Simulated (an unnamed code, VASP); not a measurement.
## Bi: VASP beside the unnamed code

```xyz
3
Lattice="6.0856 0.0000 0.0000 -3.0428 5.2703 0.0000 0.0000 0.0000 3.7307" Properties=species:S:1:pos:R:3 pbc="T T T"
Bi    0.0000    0.0000    0.0000
Bi    0.0000    3.5135    1.8654
Bi    3.0428    1.7568    1.8654
```

Alike in both runs: task relaxation of cell and atoms; functional PBE; k mesh 3 × 3 × 6; occupations gaussian, width 0.1 eV; no spin polarisation.

|  | VASP | unnamed code |
| --- | --- | --- |
| version | VASP 6.6.1 | unnamed code |
| potentials or method | VASP PAW PBE potentials, release 64 (Bi_d) | scalar-relativistic, plane waves, PAW |
| plane-wave cutoff (eV) | 600 | 420 |
| valence electrons in the cell | 45 | 45 |

```csv
,VASP,unnamed code,unnamed code less VASP
"gap on the k mesh at the Fermi level, each at its own relaxed structure (eV)",none,none,-
relaxed volume (Å³/atom),31.83,31.52,-0.309
relaxed cell length with the largest relative difference (Å),5.762,5.743,-0.0193
energy change over the relaxation (meV/atom),-226,-226,-0.2
```

A gap of «none» marks a metal or a gap that the smearing closes.

Caveats: the k mesh is coarse (spacing up to 0.40 Å⁻¹), so the values aren't converged; the volume moved by over 15 % (VASP); spin-orbit coupling is left out, which moves the levels of the heavy elements.
